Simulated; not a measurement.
All numbers below come from DFT PBE, scalar-relativistic, plane waves, PAW. Plane waves to 420 eV, a 12×12×6 mesh through Γ for the 4-atom cell and 0.10 eV Gaussian smearing; no spin polarisation.

The zero of energy is the elements' standard structures at the same level; no fitted shifts are applied. The references include crystalline Hg.

Question: Give a relaxed trial structure of a trigonal metal with formula CdHgTe₂, with a formation energy near −0.31 eV/atom and about 37 Å³ per atom, in a cell of 4 atoms.

Answer: CdHgTe₂, space group P3m1 (No. 156). Around Cd lie 4 Te at 2.87–2.88 Å; around Hg lie 4 Te at 2.88–2.89 Å; Te on its first site has 3 Hg at 2.88 Å and 1 Cd at 2.88 Å; Te on its second site is surrounded by 3 Cd at 2.87 Å and 1 Hg at 2.89 Å.

```
Cd Hg Te
1.0
     4.68812    0.00000    0.00000
    -2.34406    4.06003    0.00000
     0.00000    0.00000    7.68438
Cd Hg Te
1 1 2
Direct
  0.33333 0.66667 0.99935
  0.66667 0.33333 0.50049
  0.33333 0.66667 0.37406
  0.66667 0.33333 0.87610
```

| Item | Value |
| --- | --- |
| Volume per atom | 36.57 Å³ |
| Density | 6.45 g/cm³ |
| Energy over the elements | −0.31 eV/atom |
| Gap on the 12×12×6 mesh of the 4-atom cell | 0 eV (the bands meet within 0.015 eV) |

The structure comes from a generated guess, relaxed at this level; another structure or a mixture of phases may lie lower. The answer needn't be unique; the calculation gave this one.

These runs have no spin–orbit coupling, which can matter for Hg and Te. The reference form of Te is held partly by dispersion forces, which this level lacks. A structure relaxed within its symmetry needn't be a true minimum.

Wall-clock times with 4 atoms in the input, where recorded: PBE single point, 7.9 s; PBE cell relaxation, 2.7 min. They ran on one thread of Arm Neoverse V2. Launch command: `dft run input.yaml --threads 1 --pin off --max-ram 3072MiB --backend cpu --events-out ev --progress --plain --runs-dir out`. The times give a sense of scale, and aren't a controlled comparison. The hosts were shared, and the program was a development build.
